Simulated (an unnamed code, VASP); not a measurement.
# Al2SiCN2 (twisted h-AlN/h-SiC alternating trilayer, 27.80 deg) in two plane-wave programs

Wanted: the spread between two codes on one cell, functional and k mesh. The cell is taken from a series of runs on this material, whose earlier steps may have relaxed, scaled, displaced or heated it; both programs get it as it stands.

Method: plane waves, with VASP 6.6.1 beside it; PBE, in the unnamed code.

**1. Set-up**

The cell holds 78 atoms: 26 Al, 26 N, 13 Si and 13 C. Its edges and angles: a = 11.231 Å, b = 11.231 Å, c = 20.350 Å, α = 90.0°, β = 90.0°, γ = 120.0°. As first built, before any earlier steps moved the atoms or strained the cell (in the runner's words): h-AlN (a = 3.13 A) under h-SiC (a = 3.1 A), alternating trilayer, commensurate cell of 13 unit cells a layer, twist 27.80 deg, both strained to the mean lattice constant; facing atoms 3.16, 3.19 A apart;; flat layers, displaced by a Gaussian of 0.01 A Then every atom was moved at random, 0.05 A r.m.s. a Cartesian component (hydrogen 0.6 of that). Vacuum lies along c.

Structure file:

```
Al N Si C
1.0
    11.23130    0.00000    0.00000
    -5.61565    9.72659    0.00000
     0.00000    0.00000   20.35000
Al N Si C
26 26 13 13
Direct
  0.13297 0.18336 0.34837
  0.20357 0.48949 0.34388
  0.28644 0.79354 0.34052
  0.36836 0.11102 0.34539
  0.43534 0.40630 0.34673
  0.50479 0.70787 0.34777
  0.58920 0.01990 0.34910
  0.67104 0.33433 0.34464
  0.74014 0.63600 0.34331
  0.82315 0.94673 0.34224
  0.90336 0.25188 0.34616
  0.96944 0.56960 0.34306
  0.04766 0.87390 0.34307
  0.12896 0.18524 0.65450
  0.19581 0.48193 0.65873
  0.27592 0.78951 0.65759
  0.35290 0.10067 0.65711
  0.43879 0.40688 0.65271
  0.51392 0.71635 0.65333
  0.59499 0.02951 0.65846
  0.66769 0.33268 0.65669
  0.73790 0.63815 0.65808
  0.82668 0.95740 0.65366
  0.88850 0.24950 0.65542
  0.97960 0.57155 0.65495
  0.04150 0.86592 0.65816
  0.17942 0.05252 0.34436
  0.24612 0.35938 0.34374
  0.33687 0.67039 0.34441
  0.41000 0.98030 0.34372
  0.48020 0.27518 0.34693
  0.56696 0.59744 0.34628
  0.64982 0.89811 0.34397
  0.71208 0.20852 0.34325
  0.79180 0.51452 0.34555
  0.87147 0.82869 0.34658
  0.95365 0.12485 0.34002
  0.02199 0.43681 0.34547
  0.10899 0.74387 0.34270
  0.17597 0.04976 0.65773
  0.25180 0.35787 0.65453
  0.32671 0.67039 0.64909
  0.40719 0.98251 0.65873
  0.49036 0.28454 0.65695
  0.55582 0.58580 0.65603
  0.63639 0.89005 0.65497
  0.71423 0.20491 0.65285
  0.78463 0.50664 0.65351
  0.87527 0.82235 0.65584
  0.94830 0.12681 0.65539
  0.02476 0.42938 0.65710
  0.11493 0.74658 0.65693
  0.73920 0.10215 0.49675
  0.66826 0.33320 0.49380
  0.42360 0.01831 0.49895
  0.58255 0.56426 0.50020
  0.36135 0.25430 0.50269
  0.13002 0.95021 0.50228
  0.51875 0.79501 0.50108
  0.28737 0.49370 0.49815
  0.05388 0.17914 0.50158
  0.81339 0.86331 0.50212
  0.20867 0.72416 0.49931
  0.96999 0.41621 0.49913
  0.89631 0.63679 0.50087
  0.80371 0.29028 0.49952
  0.70942 0.50881 0.49497
  0.47144 0.20388 0.50413
  0.65210 0.75436 0.49938
  0.40769 0.43918 0.49818
  0.17379 0.12165 0.50081
  0.56322 0.97092 0.49782
  0.32777 0.67118 0.50018
  0.09306 0.35768 0.49627
  0.86792 0.04596 0.49606
  0.25468 0.89178 0.50102
  0.01045 0.58302 0.49833
  0.95582 0.82774 0.49697
```

**2. VASP: single point, PBE**

A single point takes one fixed geometry, so differences don't come from the geometry; what else differs is listed under the comparison.

Lines of VASP's logs that name or quote its potential files are left out.

Input file INCAR:

```
SYSTEM = Al2SiCN2
PREC = Accurate
ENCUT = 520
EDIFF = 1E-06
NELM = 120
ISMEAR = -1
SIGMA = 0.05
LREAL = Auto
ALGO = Normal
GGA = PE
NBANDS = 216
LORBIT = 11
LWAVE = .FALSE.
LCHARG = .FALSE.
ISIF = 2
LASPH = .TRUE.
GGA_COMPAT = .FALSE.
EFERMI = MIDGAP
NCORE = 2
```

Input file POSCAR:

```
Al2SiCN2
1.0
   11.2313000000      0.0000000000      0.0000000000
   -5.6156500000      9.7265900000      0.0000000000
    0.0000000000      0.0000000000     20.3500000000
Al N Si C
26 26 13 13
Direct
    0.1329700000      0.1833600000      0.3483700000
    0.2035700000      0.4894900000      0.3438800000
    0.2864400000      0.7935400000      0.3405200000
    0.3683600000      0.1110200000      0.3453900000
    0.4353400000      0.4063000000      0.3467300000
    0.5047900000      0.7078700000      0.3477700000
    0.5892000000      0.0199000000      0.3491000000
    0.6710400000      0.3343300000      0.3446400000
    0.7401400000      0.6360000000      0.3433100000
    0.8231500000      0.9467300000      0.3422400000
    0.9033600000      0.2518800000      0.3461600000
    0.9694400000      0.5696000000      0.3430600000
    0.0476600000      0.8739000000      0.3430700000
    0.1289600000      0.1852400000      0.6545000000
    0.1958100000      0.4819300000      0.6587300000
    0.2759200000      0.7895100000      0.6575900000
    0.3529000000      0.1006700000      0.6571100000
    0.4387900000      0.4068800000      0.6527100000
    0.5139200000      0.7163500000      0.6533300000
    0.5949900000      0.0295100000      0.6584600000
    0.6676900000      0.3326800000      0.6566900000
    0.7379000000      0.6381500000      0.6580800000
    0.8266800000      0.9574000000      0.6536600000
    0.8885000000      0.2495000000      0.6554200000
    0.9796000000      0.5715500000      0.6549500000
    0.0415000000      0.8659200000      0.6581600000
    0.1794200000      0.0525200000      0.3443600000
    0.2461200000      0.3593800000      0.3437400000
    0.3368700000      0.6703900000      0.3444100000
    0.4100000000      0.9803000000      0.3437200000
    0.4802000000      0.2751800000      0.3469300000
    0.5669600000      0.5974400000      0.3462800000
    0.6498200000      0.8981100000      0.3439700000
    0.7120800000      0.2085200000      0.3432500000
    0.7918000000      0.5145200000      0.3455500000
    0.8714700000      0.8286900000      0.3465800000
    0.9536500000      0.1248500000      0.3400200000
    0.0219900000      0.4368100000      0.3454700000
    0.1089900000      0.7438700000      0.3427000000
    0.1759700000      0.0497600000      0.6577300000
    0.2518000000      0.3578700000      0.6545300000
    0.3267100000      0.6703900000      0.6490900000
    0.4071900000      0.9825100000      0.6587300000
    0.4903600000      0.2845400000      0.6569500000
    0.5558200000      0.5858000000      0.6560300000
    0.6363900000      0.8900500000      0.6549700000
    0.7142300000      0.2049100000      0.6528500000
    0.7846300000      0.5066400000      0.6535100000
    0.8752700000      0.8223500000      0.6558400000
    0.9483000000      0.1268100000      0.6553900000
    0.0247600000      0.4293800000      0.6571000000
    0.1149300000      0.7465800000      0.6569300000
    0.7392000000      0.1021500000      0.4967500000
    0.6682600000      0.3332000000      0.4938000000
    0.4236000000      0.0183100000      0.4989500000
    0.5825500000      0.5642600000      0.5002000000
    0.3613500000      0.2543000000      0.5026900000
    0.1300200000      0.9502100000      0.5022800000
    0.5187500000      0.7950100000      0.5010800000
    0.2873700000      0.4937000000      0.4981500000
    0.0538800000      0.1791400000      0.5015800000
    0.8133900000      0.8633100000      0.5021200000
    0.2086700000      0.7241600000      0.4993100000
    0.9699900000      0.4162100000      0.4991300000
    0.8963100000      0.6367900000      0.5008700000
    0.8037100000      0.2902800000      0.4995200000
    0.7094200000      0.5088100000      0.4949700000
    0.4714400000      0.2038800000      0.5041300000
    0.6521000000      0.7543600000      0.4993800000
    0.4076900000      0.4391800000      0.4981800000
    0.1737900000      0.1216500000      0.5008100000
    0.5632200000      0.9709200000      0.4978200000
    0.3277700000      0.6711800000      0.5001800000
    0.0930600000      0.3576800000      0.4962700000
    0.8679200000      0.0459600000      0.4960600000
    0.2546800000      0.8917800000      0.5010200000
    0.0104500000      0.5830200000      0.4983300000
    0.9558200000      0.8277400000      0.4969700000
```

Input file KPOINTS:

```
Automatic mesh
0
Gamma
1 1 1
0 0 0
```

Potentials, in the order of the species: Al, N, Si and C (PBE family, release 64).

Started as:

```bash
$ mpirun -np 8 vasp_gam
```

Numbers of over 12 decimals in the logs are rounded to 6 here.

What it wrote:

```text
[banner, memory and clock lines left out]
running    8 mpi-ranks, on    1 nodes
[...]
LDA part: xc-table for (Slater+PW92), standard interpolation
 POSCAR, INCAR and KPOINTS ok, starting setup
[...]
entering main loop
       N       E                     dE             d eps       ncg     rms          rms(c)
DAV:   1     0.283579751392E+04    0.28358E+04   -0.13654E+05   440   0.123E+03
DAV:   2    -0.119504114501E+03   -0.29553E+04   -0.28149E+04   632   0.270E+02
DAV:   3    -0.639245153819E+03   -0.51974E+03   -0.51422E+03   560   0.118E+02
DAV:   4    -0.662107603658E+03   -0.22862E+02   -0.22753E+02   536   0.298E+01
[...]
DAV:  26    -0.533023047252E+03   -0.33330E-05   -0.17140E-07   352   0.389E-04    0.117E-04
DAV:  27    -0.533023048287E+03   -0.10354E-05   -0.59307E-08   384   0.269E-04    0.567E-05
DAV:  28    -0.533023048750E+03   -0.46310E-06   -0.34841E-08   360   0.191E-04
   1 F= -.53302305E+03 E0= -.53302305E+03  d E =-.520554E-05
```

Parts of OUTCAR (step 2):

```text
  FREE ENERGIE OF THE ION-ELECTRON SYSTEM (eV)
  ---------------------------------------------------
  free  energy   TOTEN  =      -533.0230487503 eV

  energy  without entropy=     -533.0230435448  energy(sigma->0) =     -533.02304615
```

(Continued in part 2 of 2.)

[Lines on the potential files, build, host, timing and source positions are cut from VASP's logs without a mark.]

[Logs are printed without paths, hosts, clocks, repeated set-up lines and the standing remarks that a program may print on its own settings, such as how far it seeks lower states.]

[Hosts, paths, dates, database ids (printed as entryN), source tags and the programs' standing remarks are cut or masked in the printed files.]

[VASP runs that did not converge can be left out without a line of their own.]
